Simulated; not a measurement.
**Is this Cd₃HgS₄ structure a true minimum?**

The structure comes from a generated guess, relaxed at this level; another structure or a mixture of phases may lie lower.

The calculation used an electronic-structure code, DFT PBE, scalar-relativistic, plane waves, PAW. Cutoff 420 eV; k points 6×6×6 on the computed 8-atom cell (Γ-centred); Gaussian smearing, width 0.02 eV; no spin polarisation.

The cell below (8 atoms, space group P-43m (No. 215)) is relaxed within its symmetry.

```
Cd Hg S
1.0
     5.94219    0.00000    0.00000
     0.00000    5.94219    0.00000
     0.00000    0.00000    5.94219
Cd Hg S
3 1 4
Cartesian
  2.9711 0.0000 2.9711
  2.9711 2.9711 0.0000
  0.0000 2.9711 2.9711
  0.0000 0.0000 0.0000
  1.4968 4.4454 4.4454
  1.4968 1.4968 1.4968
  4.4454 4.4454 1.4968
  4.4454 1.4968 4.4454
```

For the test it was strained at random (σ = 1.5 % a component), the atoms were moved at random (σ = 0.05 Å), and all was relaxed again on a coarse 2×2×2 mesh (in the run’s order of axes) with 0.10 eV smearing, with no symmetry imposed.

Spin–orbit coupling, which can matter for Hg, is left out.

Question: What happens?

Answer: It returns, within 1 meV/atom of the unmoved cell on that mesh and with the same symmetry when read at 0.1 Å (Cm at 0.01 Å, so small strains and shifts remain). So it is stable against the distortions that fit this cell and that this random move excites. Modes that don't fit the cell aren't tested.

Wall-clock times with 8 atoms in the input, where recorded: PBE single point, 4.4 s; PBE cell relaxation (2 runs), 36 s to 2.2 min each. They ran on one thread of AMD EPYC (Zen 3). Launch command: `dft run input.yaml --threads 1 --pin off --max-ram 2560MiB --backend cpu --events-out ev --progress --plain --runs-dir out`. Each time covers all that its run computed. The hosts were shared with other jobs. The program was a development build.
